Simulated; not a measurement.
Method: DFT PBE, scalar-relativistic, plane waves, PAW. All cells share a 420 eV cutoff and Γ-centred k meshes spaced at most about 0.3 Å⁻¹ (about 0.25 or finer for metals, 2π included). No spin polarisation in the final relaxations.

These are static total energies at zero pressure.

Compare these two cells of Lu₂ScN₃, each relaxed at this level.

A.

```xyz
6
Lattice="2.3116 -5.3124 0.0000 2.3116 5.3124 0.0000 0.0000 0.0000 3.4599" Properties=species:S:1:pos:R:3 pbc="T T T"
Lu    2.3116   -1.5566    1.7299
Lu    2.3116    1.5566    1.7299
Sc    0.0000    0.0000    0.0000
N     2.3116    3.7876    1.7299
N     2.3116   -3.7876    1.7299
N     2.3116    0.0000    0.0000
```

B.

```xyz
6
Lattice="4.7841 0.0000 0.0000 -2.3920 4.1431 0.0000 0.0000 0.0000 4.3244" Properties=species:S:1:pos:R:3 pbc="T T T"
Lu    0.0000    2.7621    0.0000
Lu    2.3920    1.3810    0.0000
Sc    0.0000    0.0000    2.1622
N     0.0000    2.7621    2.1622
N     2.3920    1.3810    2.1622
N     0.0000    0.0000    0.0000
```

Problem. Which form is favoured at zero pressure, and by what margin per atom?

Solution. A is lower, by 1.41 eV/atom. A has space group Cmmm (No. 65), 14.2 Å³/atom and a gap of 0.03 eV on its mesh; B has space group P6/mmm (No. 191), 14.3 Å³/atom and no gap. Counting N atoms around Lu and Sc (those within 1.25 times the shortest such distance or 1.15 times the sum of covalent radii, 1.27 where that leaves under three; a plus sign parts nearer from farther groups), A has Lu 5, Sc 6 and B has Lu 2+3, Sc 2+6. In A, around Lu lie 5 N at 2.23–2.33 Å, 3 Lu at 3.11–3.19 Å and 4 Sc at 3.28 Å; Sc has 6 N at 2.31 Å and 8 Lu at 3.28 Å; N on a site of symmetry m2m has 3 Lu at 2.23–2.31 Å and 2 Sc at 2.31 Å; 1 more site not described. In B, Lu has 2 N at 2.16 Å, 3 Lu at 2.76 Å, 3 N at 2.76 Å, 6 N at 3.51 Å and 6 Sc at 3.51 Å; around Sc lie 2 N at 2.16 Å, 6 N at 2.76 Å and 12 Lu at 3.51 Å; N on a site of symmetry -6m2 is surrounded by 2 Lu at 2.16 Å; 1 more site not described. Both come from invented guesses. A third cell relaxed alike, in P-3m1, lies 225 meV/atom below the lower of the two.

Cells relaxed within their symmetry can be saddle points.

Timing: 3 of the runs behind this (PBE cell relaxation; inputs of 6 atoms) took 1.9 to 5.2 min of wall time each, on one thread of Arm Neoverse V1. Launch command: `dft run input.yaml --threads 1 --pin off --max-ram 2560MiB --backend cpu --events-out ev --progress --plain --runs-dir out`. The hosts were shared with other jobs. The program was a development build.
